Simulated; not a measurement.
# The perfect armchair WSe2 nanoribbon (N = 7, bare edges)

Wanted: the relaxed geometry and the bands of the armchair WSe2 nanoribbon (N = 7, bare edges).

Method: DFT PBE, plane waves, PAW; relaxation of a wire's period, in the first sound run; inputs show where later runs differ.

## Step 1: The structure

The cell holds 21 atoms: 7 W and 14 Se. Cell: a = 16.960 Å, b = 10.360 Å, c = 5.750 Å, α = 90.0°, β = 90.0°, γ = 90.0°. Vacuum lies along a and b. The structure's axis is c.

## Step 2: The relaxed wire

Band widths follow the bond lengths, so the wire is relaxed first. The atoms and the third cell vector are free; the box across stays fixed as vacuum. Moments are seeded so that a magnetic state can form if it lies lower. A Fermi-Dirac smearing is set since the result may be a metal. The pressure printed is a third of the stress's trace over the whole box, vacuum included; only the stress along the axis is relaxed.

Input file input.yaml:

```yaml
crystal:
  lattice:
    - [16.96, 0.0, 0.0]
    - [0.0, 10.36, 0.0]
    - [0.0, 0.0, 5.7504086811]
  atoms:
    - { symbol: W, position: [0.206367925, 0.5, 0.0], spin: 0.3 }
    - { symbol: W, position: [0.402122642, 0.5, 0.0] }
    - { symbol: W, position: [0.597877358, 0.5, 0.0] }
    - { symbol: W, position: [0.793632075, 0.5, 0.0], spin: 0.3 }
    - { symbol: Se, position: [0.206367925, 0.662162162, 0.333333333] }
    - { symbol: Se, position: [0.206367925, 0.337837838, 0.333333333] }
    - { symbol: Se, position: [0.402122642, 0.662162162, 0.333333333] }
    - { symbol: Se, position: [0.402122642, 0.337837838, 0.333333333] }
    - { symbol: Se, position: [0.597877358, 0.662162162, 0.333333333] }
    - { symbol: Se, position: [0.597877358, 0.337837838, 0.333333333] }
    - { symbol: Se, position: [0.793632075, 0.662162162, 0.333333333] }
    - { symbol: Se, position: [0.793632075, 0.337837838, 0.333333333] }
    - { symbol: W, position: [0.304245283, 0.5, 0.5] }
    - { symbol: W, position: [0.5, 0.5, 0.5] }
    - { symbol: W, position: [0.695754717, 0.5, 0.5] }
    - { symbol: Se, position: [0.304245283, 0.662162162, 0.833333333] }
    - { symbol: Se, position: [0.304245283, 0.337837838, 0.833333333] }
    - { symbol: Se, position: [0.5, 0.662162162, 0.833333333] }
    - { symbol: Se, position: [0.5, 0.337837838, 0.833333333] }
    - { symbol: Se, position: [0.695754717, 0.662162162, 0.833333333] }
    - { symbol: Se, position: [0.695754717, 0.337837838, 0.833333333] }
magnetization:
  spin_polarized: true
kpoints:
  mp_grid: { grid: [1, 1, 14] }
scf:
  occupations: { method: fermi_dirac, width: 0.05 }
hamiltonian:
  xc: pbe
relax:
  cell: { fix: [a, b, alpha, beta, gamma] }
  max_steps: 45
  f_tol: 0.03
```

The run is started by

```bash
$ dft run input.yaml --threads 4 --pin off --max-ram 16384MiB --backend cpu --events-out ev --progress --plain --runs-dir out
```

Numbers of over 12 decimals in the logs are rounded to 6 here.

The log of the run:

```text
Engine: dft, aarch64-unknown-linux-gnu
Pseudopotentials: kind: paw
Pseudopotential: W, paw, valence charge 14, recommended cutoff 420 eV (normal), W.paw
Pseudopotential: Se, paw, valence charge 16, recommended cutoff 420 eV (normal), Se.paw
Functional definition: PBE
  parameter kappa = 0.804
  parameter beta = 0.066725
  exchange = pbe_x(kappa = kappa, mu = beta*pi^2/3)
  correlation = pbe_c(beta = beta)
Crystal: 21 atoms, lattice volume = 1010.379 Å³
Basis set: ecut = 420 eV, 19757 PW (Γ), exchange–correlation on 240×144×80 points (8 copies of the dense FFT grid, shifted against one another)
Bands: 194, of which v1, the nominal top of the filled ones, is band 161 counted from 1 (160 counted from 0)
Symmetry: 4 space group operations
Space group: Pmm2 (ITA 25), of the structure as read, at distance tolerance 1.0e-4 Å
Magnetic group: BNS 25.57 (UNI 155), of the structure as read, at distance tolerance 1.0e-4 Å
k-points: 8 of 14 (time reversal used)
Non-local potential: W, projectors of the file, l = 0: 3, l = 1: 2, l = 2: 2, l = 3: 1
Non-local potential: Se, projectors of the file, l = 0: 2, l = 1: 2, l = 2: 3, l = 3: 1
PAW form: soft (Blöchl's): semilocal exchange-correlation on the pseudo side does not see the compensation charge
PAW one-centre angular grid: W, 590 points (default); XC on 64 Gauss nodes
PAW one-centre angular grid: Se, 590 points (default); XC on 64 Gauss nodes
Initial density: superposition of atomic densities (neutral atoms: chi_scale 0, normalization atom)
Starting moments: Σ|m| = 0.6 μB on 2 of 21 sites
Initial wavefunctions: pseudopotential atomic-orbital guess
Functional: x = pbe(κ = 0.804, μ = 0.219515), c = pbe(β = 0.066725)
SCF iter   1: F=—  HF=-149267.031841 eV  |F-HF|=—  |Δ(HF+E_count)|=         —  Δρ=1.36e-2 (↑1.36e-2 ↓1.31e-2)  dr2=1.63e1  dr2_m=8.67e-3  M=0.039 μB ∫|m|=0.599 μB  β_m=0.30  ethr=3.10e-3  ⟨swp⟩=7.1  Hψ=11076  notcnv=0  defer=36
Mixer restart at iter 1: flushing history
preconditioner: auto → Resta (q_TF=auto, 2.255 Å⁻¹)  ε∞=3.6  [insulator: Δε(μ)=0.239 eV  Ē_g=8.190 eV  σ=0.050 eV  W_gap=0.83  n_scr=198 (ndim 8)  ℏωp=13.1 eV  f_vac=0.512  D(μ)=0.86/eV (n_scr^D=2)  ε∞_Penn≈3.6  vacuum switching on, ρ_ref=4.9e-3 e/Å³]
spin=Collinear: Resta preconditioning applied to the charge; magnetization (m = ρ↑ − ρ↓) channel mixes plain (no charge-response kernel on spin).
SCF iter   2: F=—  HF=-149264.417681 eV  |F-HF|=—  |Δ(HF+E_count)|=    2.61e0  Δρ=8.89e-3 (↑8.89e-3 ↓8.88e-3)  dr2=4.90e0  dr2_m=3.47e-3  M=0.120 μB ∫|m|=0.571 μB  β_m=0.45  ethr=3.10e-3  ⟨swp⟩=2.9  Hψ=4084  notcnv=0  defer=273
SCF iter   3: F=—  HF=-149263.461865 eV  |F-HF|=—  |Δ(HF+E_count)|=   9.56e-1  Δρ=3.76e-3 (↑3.69e-3 ↓3.76e-3)  dr2=1.33e0  dr2_m=1.03e-3  M=0.139 μB ∫|m|=0.536 μB  β_m=0.49  ethr=1.52e-3  ⟨swp⟩=2.1  Hψ=4139  notcnv=0  defer=273
SCF iter   4: F=—  HF=-149263.408697 eV  |F-HF|=—  |Δ(HF+E_count)|=   5.32e-2  Δρ=2.29e-3 (↑2.24e-3 ↓2.29e-3)  dr2=6.03e-1  dr2_m=4.24e-4  M=0.172 μB ∫|m|=0.507 μB  β_m=0.48  ethr=4.14e-4  ⟨swp⟩=2.0  Hψ=4487  notcnv=0  defer=356
SCF iter   5: F=—  HF=-149263.393752 eV  |F-HF|=—  |Δ(HF+E_count)|=   1.49e-2  Δρ=9.04e-4 (↑9.03e-4 ↓9.04e-4)  dr2=5.38e-2  dr2_m=2.39e-4  M=0.163 μB ∫|m|=0.484 μB  β_m=0.52  ethr=1.87e-4  ⟨swp⟩=2.0  Hψ=3932  notcnv=0  defer=356
SCF iter   6: F=—  HF=-149263.400792 eV  |F-HF|=—  |Δ(HF+E_count)|=         —  Δρ=6.99e-4 (↑6.99e-4 ↓6.17e-4)  dr2=4.08e-2  dr2_m=7.65e-4  M=0.118 μB ∫|m|=0.387 μB  β_m=0.52  ethr=1.67e-5  ⟨swp⟩=2.0  Hψ=4102  notcnv=0  defer=356
SCF iter   7: F=—  HF=-149263.400520 eV  |F-HF|=—  |Δ(HF+E_count)|=   2.72e-4  Δρ=2.91e-4 (↑2.89e-4 ↓2.91e-4)  dr2=6.35e-3  dr2_m=2.18e-4  M=0.123 μB ∫|m|=0.365 μB  β_m=0.48  ethr=1.27e-5  ⟨swp⟩=2.0  Hψ=3875  notcnv=0  defer=356
SCF iter   8: F=—  HF=-149263.400463 eV  |F-HF|=—  |Δ(HF+E_count)|=   5.69e-5  Δρ=1.94e-4 (↑1.94e-4 ↓1.66e-4)  dr2=1.04e-3  dr2_m=1.48e-4  M=0.117 μB ∫|m|=0.349 μB  β_m=0.68  ethr=1.97e-6  ⟨swp⟩=2.0  Hψ=3931  notcnv=0  defer=356
SCF iter   9: F=—  HF=-149263.400873 eV  |F-HF|=—  |Δ(HF+E_count)|=   4.10e-4  Δρ=1.07e-4 (↑1.07e-4 ↓9.41e-5)  dr2=3.54e-4  dr2_m=5.82e-5  M=0.108 μB ∫|m|=0.316 μB  β_m=0.63  ethr=3.22e-7  ⟨swp⟩=2.0  Hψ=4315  notcnv=0  defer=356
SCF iter  10: F=—  HF=-149263.400953 eV  |F-HF|=—  |Δ(HF+E_count)|=   8.04e-5  Δρ=6.05e-5 (↑6.05e-5 ↓5.38e-5)  dr2=1.05e-4  dr2_m=2.24e-5  M=0.102 μB ∫|m|=0.294 μB  β_m=0.59  ethr=1.10e-7  ⟨swp⟩=2.0  Hψ=3934  notcnv=0  defer=356
SCF iter  11: F=—  HF=-149263.400966 eV  |F-HF|=—  |Δ(HF+E_count)|=   1.27e-5  Δρ=4.37e-5 (↑4.24e-5 ↓4.37e-5)  dr2=1.89e-5  dr2_m=1.54e-5  M=0.098 μB ∫|m|=0.281 μB  β_m=0.75  ethr=3.27e-8  ⟨swp⟩=2.0  Hψ=3898  notcnv=0  defer=356
SCF iter  12: F=—  HF=-149263.401015 eV  |F-HF|=—  |Δ(HF+E_count)|=   4.92e-5  Δρ=3.65e-5 (↑3.41e-5 ↓3.65e-5)  dr2=8.49e-6  dr2_m=1.08e-5  M=0.091 μB ∫|m|=0.259 μB  β_m=0.87  ethr=5.88e-9  ⟨swp⟩=2.8  Hψ=5805  notcnv=0  defer=356
SCF iter  13: F=—  HF=-149263.401050 eV  |F-HF|=—  |Δ(HF+E_count)|=   3.51e-5  Δρ=3.79e-5 (↑3.79e-5 ↓2.47e-5)  dr2=1.22e-5  dr2_m=8.55e-6  M=0.083 μB ∫|m|=0.238 μB  β_m=0.81  ethr=2.64e-9  ⟨swp⟩=3.0  Hψ=6214  notcnv=0  defer=356
SCF iter  14: F=—  HF=-149263.401103 eV  |F-HF|=—  |Δ(HF+E_count)|=   5.25e-5  Δρ=3.11e-5 (↑3.11e-5 ↓2.37e-5)  dr2=3.91e-5  dr2_m=5.12e-6  M=0.071 μB ∫|m|=0.203 μB  β_m=0.72  ethr=2.64e-9  ⟨swp⟩=3.1  Hψ=6780  notcnv=0  defer=356
SCF iter  15: F=—  HF=-149263.401143 eV  |F-HF|=—  |Δ(HF+E_count)|=   3.97e-5  Δρ=2.34e-5 (↑1.59e-5 ↓2.34e-5)  dr2=1.25e-5  dr2_m=3.12e-6  M=0.058 μB ∫|m|=0.164 μB  β_m=0.53  ethr=2.64e-9  ⟨swp⟩=3.2  Hψ=7150  notcnv=0  defer=356
SCF iter  16: F=—  HF=-149263.401172 eV  |F-HF|=—  |Δ(HF+E_count)|=   2.91e-5  Δρ=1.65e-5 (↑1.56e-5 ↓1.65e-5)  dr2=4.18e-6  dr2_m=2.07e-6  M=0.048 μB ∫|m|=0.135 μB  β_m=0.52  ethr=2.64e-9  ⟨swp⟩=3.0  Hψ=6281  notcnv=0  defer=356
SCF iter  17: F=—  HF=-149263.401202 eV  |F-HF|=—  |Δ(HF+E_count)|=   2.98e-5  Δρ=1.20e-5 (↑1.18e-5 ↓1.20e-5)  dr2=3.43e-6  dr2_m=1.01e-6  M=0.034 μB ∫|m|=0.095 μB  β_m=0.65  ethr=1.30e-9  ⟨swp⟩=4.0  Hψ=7239  notcnv=0  defer=356
SCF iter  18: F=—  HF=-149263.401222 eV  |F-HF|=—  |Δ(HF+E_count)|=   2.10e-5  Δρ=7.98e-6 (↑7.13e-6 ↓7.98e-6)  dr2=1.69e-6  dr2_m=2.90e-7  M=0.018 μB ∫|m|=0.049 μB  β_m=0.82  ethr=1.07e-9  ⟨swp⟩=4.0  Hψ=7405  notcnv=0  defer=356
SCF iter  19: F=—  HF=-149263.401229 eV  |F-HF|=—  |Δ(HF+E_count)|=   6.95e-6  Δρ=4.63e-6 (↑3.85e-6 ↓4.63e-6)  dr2=8.96e-7  dr2_m=3.70e-8  M=0.006 μB ∫|m|=0.018 μB  β_m=0.91  ethr=5.25e-10  ⟨swp⟩=4.0  Hψ=7382  notcnv=0  defer=356
[...]
spin=Collinear: Resta preconditioning applied to the charge; magnetization (m = ρ↑ − ρ↓) channel mixes plain (no charge-response kernel on spin).
SCF iter   2: F=—  HF=-149265.101196 eV  |F-HF|=—  |Δ(HF+E_count)|=   2.87e-5  Δρ=1.57e-6 (↑1.56e-6 ↓1.57e-6)  dr2=2.53e-8  dr2_m=2.10e-11  M=-0.000 μB ∫|m|=0.000 μB  β_m=0.53  ethr=3.65e-11  ⟨swp⟩=4.0  Hψ=7706  notcnv=0
SCF iter   3: F=—  HF=-149265.101196 eV  |F-HF|=—  |Δ(HF+E_count)|=   1.28e-8  Δρ=8.27e-7 (↑8.19e-7 ↓8.27e-7)  dr2=1.20e-8  dr2_m=1.17e-11  M=-0.000 μB ∫|m|=0.000 μB  β_m=0.63  ethr=7.85e-12  ⟨swp⟩=2.0  Hψ=3882  notcnv=0
SCF iter   4: F=—  HF=-149265.101196 eV  |F-HF|=—  |Δ(HF+E_count)|=   8.53e-9  Δρ=3.44e-7 (↑3.24e-7 ↓3.44e-7)  dr2=1.83e-8  dr2_m=5.88e-12  M=-0.000 μB ∫|m|=0.000 μB  β_m=0.63  ethr=3.73e-12  ⟨swp⟩=2.0  Hψ=3888  notcnv=0
SCF iter   5: F=—  HF=-149265.101196 eV  |F-HF|=—  |Δ(HF+E_count)|=  3.20e-10  Δρ=1.07e-7 (↑8.34e-8 ↓1.07e-7)  dr2=1.01e-9  dr2_m=3.13e-12  M=-0.000 μB ∫|m|=0.000 μB  β_m=0.75  ethr=3.73e-12  ⟨swp⟩=2.0  Hψ=3838  notcnv=0
SCF iter   6: F=—  HF=-149265.101196 eV  |F-HF|=—  |Δ(HF+E_count)|=  2.91e-10  Δρ=9.66e-8 (↑9.66e-8 ↓9.45e-8)  dr2=1.32e-9  dr2_m=1.41e-12  M=-0.000 μB ∫|m|=0.000 μB  β_m=0.75  ethr=1.00e-12  ⟨swp⟩=2.0  Hψ=3898  notcnv=0
SCF iter   7: F=—  HF=-149265.101196 eV  |F-HF|=—  |Δ(HF+E_count)|=  2.91e-11  Δρ=6.31e-8 (↑6.31e-8 ↓5.38e-8)  dr2=4.47e-10  dr2_m=4.60e-13  M=-0.000 μB ∫|m|=0.000 μB  β_m=0.60  ethr=1.00e-12  ⟨swp⟩=1.2  Hψ=3128  notcnv=0
SCF iter   8: F=—  HF=-149265.101196 eV  |F-HF|=—  |Δ(HF+E_count)|=  1.75e-10  Δρ=4.65e-8 (↑4.65e-8 ↓3.59e-8)  dr2=2.44e-10  dr2_m=3.45e-13  M=-0.000 μB ∫|m|=0.000 μB  β_m=0.67  ethr=1.00e-12  ⟨swp⟩=4.0  Hψ=8355  notcnv=0
SCF iter   9: F=-149265.101196 eV  HF=-149265.101196 eV  |F-HF|=5.82e-11  |Δ(HF+E_count)|=  2.91e-11  Δρ=2.66e-8 (↑2.66e-8 ↓1.95e-8)  dr2=7.53e-11  dr2_m=1.65e-13  M=-0.000 μB ∫|m|=0.000 μB  ethr=1.00e-12  ⟨swp⟩=2.6  Hψ=5922  notcnv=0
the starting moments were not kept: the SCF closed with an absolute magnetisation of 4.3e-6 μB, where they sum to 0.6 μB in size (2 sites). That is at most 0.1 of that sum. Measured as dr2_m measures the in/out step, that magnetisation stands 5.5e-13 eV from none, at or under the dr2_threshold of 2.1e-10 eV: it is no larger than a step whose dr2_m would equal this threshold.
SCF 10 converged in 9 iterations: F = -149265.101196 eV  dr2 = 7.53e-11
relax step  10: F+E_penalty+E_count = -149265.10119626 eV  Δ(F+E_penalty+E_count) = +5.011e-4 eV  max|allowed force component| = 2.088e-2 eV/Å  Δτ_max = 0.0000 Å  P = +0.029 GPa  Ω = 1003.328 Å³  fix = [a, b, alpha, beta, gamma]  reactions: a +0.001, b +0.088 GPa  stress off target by 9.14e-4 GPa on what of the cell is left free  SCF on the basis re-selected at this cell (its energy is not comparable with the rows above)  (9 SCF iters)
basis re-selected at this cell: Δ(F+E_penalty+E_count) = +5.011e-4 eV, ΔP = +0.000 GPa vs the last step (what re-selecting the basis moved, of the pressure what is left beyond the Pulay correction that the steps carried, after the strain that the cell walked since its last selection, with what the two solves' SCF thresholds leave and, on support functions, any second-order correction that the steps lacked; it is no m [...]
SCF converged after 9 iterations
Magnetization: -0.0000 μB (161.0000 up, 161.0000 down)
Absolute magnetization: 0.0000 μB (∫|ρ↑−ρ↓|, with the PAW one-centre terms)
Spin contamination: 0.0000 ħ² per cell (⟨S²⟩ above its minimum at these occupations)
Per-site moments (μB) at R_I (Å): [(-5.720119522256614e-7, 1.011666), (1.534117138299924e-7, 1.054333), (1.5341171382999246e-7, 1.054333), (-5.720119522256605e-7, 1.011666), (1.4495163366114228e-7, 1.011666), (1.4495163399356716e-7, 1.011666), (-1.5462444181491055e-8, 1.050104), (-1.546244429771163e-8, 1.050104), (-1.5462444181491092e-8, 1.050104), (-1.546244429771164e-8, 1.050104), (1.4495163366114207e-7, 1.011666), [...]
Free energy (F): -149265.101196 eV
Harris-Foulkes:  -149265.101196 eV  (|F-HF|=5.82e-11)
Internal energy: -149265.095604 eV  (E = F + TS)
E sigma→0 (E₀):  -149265.098400 eV
Entropy (-TS):   -0.005592 eV (-0.266 meV/atom)
Fermi energy:    2.667078 eV
--- Per-component energies (eV) ---
  E_band       = -9159.020258
  E_kinetic    = 4802.980307
  E_local      = -135883.380014  (includes V_loc(G=0)·N_el)
  E_nonlocal   = -8327.112294
  E_hartree    = 65550.919100
  E_xc         = -3320.855836
  E_vxc        = -3036.848694  (∫ρ·V_xc dr)
  E_paw        = -86699.225698  (= ΣΔE_a)
  E_vpaw       = 2183.510355  (= ΣTr[D̂ρ^β])
  E_aug_tail   = -0.008672  (compensation charges beyond the density's cutoff)
  E_ewald      = 14611.587503
  E_smearing   = -0.005592  (= −TS)
  E_closure    = 0.000000  (closes the sum)
  Σ components = -149265.101196   (vs F -149265.101196, Δ=0.00e0)
--- Forces (eV/Å), atoms counted from 1 ---
  atom   1  W      0.00076272     0.00000000    -0.00153149
  atom   2  W     -0.00357625     0.00000000    -0.00802505
  atom   3  W      0.00357625     0.00000000    -0.00802505
  atom   4  W     -0.00076272     0.00000000    -0.00153149
  atom   5  Se     0.00386829     0.01345700     0.00269584
  atom   6  Se     0.00386829    -0.01345700     0.00269584
  atom   7  Se    -0.00274070     0.00584553     0.00317498
  atom   8  Se    -0.00274070    -0.00584553     0.00317498
  atom   9  Se     0.00274070     0.00584553     0.00317498
  atom  10  Se     0.00274070    -0.00584553     0.00317498
  atom  11  Se    -0.00386829     0.01345700     0.00269584
  atom  12  Se    -0.00386829    -0.01345700     0.00269584
  atom  13  W     -0.02088132     0.00000000    -0.00711476
  atom  14  W      0.00000000     0.00000000    -0.01849883
  atom  15  W      0.02088132     0.00000000    -0.00711476
  atom  16  Se     0.00056226     0.00823522     0.00124926
  atom  17  Se     0.00056226    -0.00823522     0.00124926
  atom  18  Se     0.00000000    -0.01165987     0.01167879
  atom  19  Se     0.00000000     0.01165987     0.01167879
  atom  20  Se    -0.00056226     0.00823522     0.00124926
  atom  21  Se    -0.00056226    -0.00823522     0.00124926
  max |Σ_I F_I| component: 3.55e-6 eV/Å
--- Stress (GPa, compression-positive) ---
        0.001115       0.000000       0.000000
        0.000000       0.088166       0.000000
        0.000000       0.000000      -0.000914
  P = ⅓ Tr σ = 0.0295 GPa (0.295 kbar)
--- Relaxed structure (9 steps of the walk, 8 accepted, 1 SCFs on fresh bases) ---
  F+E_penalty+E_count = -149265.10119626 eV   max|allowed force component| = 2.088e-2 eV/Å   (the final SCF, on the basis selected at the relaxed cell)
  cell:  # Å, volume = 1003.3283 Å³
    - [16.96, 0.0, 0.0]
    - [0.0, 10.36, 0.0]
    - [0.0, 0.0, 5.710281]
  atoms:
    - { symbol: W, position: [0.237067, 0.5, 0.029187] }
    - { symbol: W, position: [0.399571, 0.5, -0.013813] }
    - { symbol: W, position: [0.600429, 0.5, -0.013813] }
    - { symbol: W, position: [0.762933, 0.5, 0.029187] }
    - { symbol: Se, position: [0.201263, 0.660289, 0.326821] }
    - { symbol: Se, position: [0.201263, 0.339711, 0.326821] }
    - { symbol: Se, position: [0.400298, 0.655806, 0.333234] }
    - { symbol: Se, position: [0.400298, 0.344194, 0.333234] }
    - { symbol: Se, position: [0.599702, 0.655806, 0.333234] }
    - { symbol: Se, position: [0.599702, 0.344194, 0.333234] }
    - { symbol: Se, position: [0.798737, 0.660289, 0.326821] }
    - { symbol: Se, position: [0.798737, 0.339711, 0.326821] }
    - { symbol: W, position: [0.298471, 0.5, 0.521686] }
    - { symbol: W, position: [0.5, 0.5, 0.509737] }
    - { symbol: W, position: [0.701529, 0.5, 0.521686] }
    - { symbol: Se, position: [0.304443, 0.679919, 0.817599] }
    - { symbol: Se, position: [0.304443, 0.320081, 0.817599] }
    - { symbol: Se, position: [0.5, 0.665030, 0.836096] }
    - { symbol: Se, position: [0.5, 0.334970, 0.836096] }
    - { symbol: Se, position: [0.695557, 0.679919, 0.817599] }
    - { symbol: Se, position: [0.695557, 0.320081, 0.817599] }
```

Wall time 27 min (4 threads of Arm Neoverse V1, shared host); peak memory 4.5 GiB.

The steps of the relaxation:

```tsv
step	energy less that of the first step (eV)	largest force component (eV/Å)	pressure (GPa)	volume (Å³)
1	0.0000	2.2592	-1.15	1010.38
2	-1.0034	0.6179	0.19	1000.68
3	-1.5469	0.3934	0.34	993.56
4	-1.6069	0.4278	-0.06	1005.44
5	-1.6875	0.1547	-0.13	1002.87
6	-1.6901	0.2201	0.11	1001.69
7	-1.6838	0.1587	0.08	1002.83
8	-1.6998	0.0348	0.01	1002.65
9	-1.7005	0.0209	0.03	1003.33
10*	-1.7000	0.0209	0.03	1003.33
```

Relaxation steps marked * repeat the geometry before them on a plane-wave basis chosen anew for their cell, so energy and pressure can jump there. Relaxation step 7 was tried and not accepted.

Forces are held to the 4 operations that the run works with; a distortion that breaks them can't arise in this run.

```tsv
cell as run	before	after	change
c (Å)	5.750	5.710	-0.7 %
```

The atoms that moved most (Å, along periodic axes as changes of fractional coordinates times the final cell, across vacuum about the mean position):

```tsv
atom	dx	dy	dz	length
W4	-0.521	0.000	0.167	0.547
W1	0.521	0.000	0.167	0.547
Se16	0.003	0.184	-0.090	0.205
Se20	-0.003	0.184	-0.090	0.205
Se17	0.003	-0.184	-0.090	0.205
Se21	-0.003	-0.184	-0.090	0.205
W13	-0.098	0.000	0.124	0.158
W15	0.098	0.000	0.124	0.158
```

This step gave:

| Property | Result |
| --- | --- |
| energy at zero smearing | -149265.0984 eV |
| cell length along the wire | 5.710 Å |

The cell's length comes to 5.710 Å with no moment.

(Continued in part 2 of 3.)

[Logs are printed without paths, hosts, clocks, repeated set-up lines and the standing remarks that a program may print on its own settings, such as how far it seeks lower states.]

[Hosts, paths, dates, database ids (printed as entryN), source tags and the programs' standing remarks are cut or masked in the printed files.]
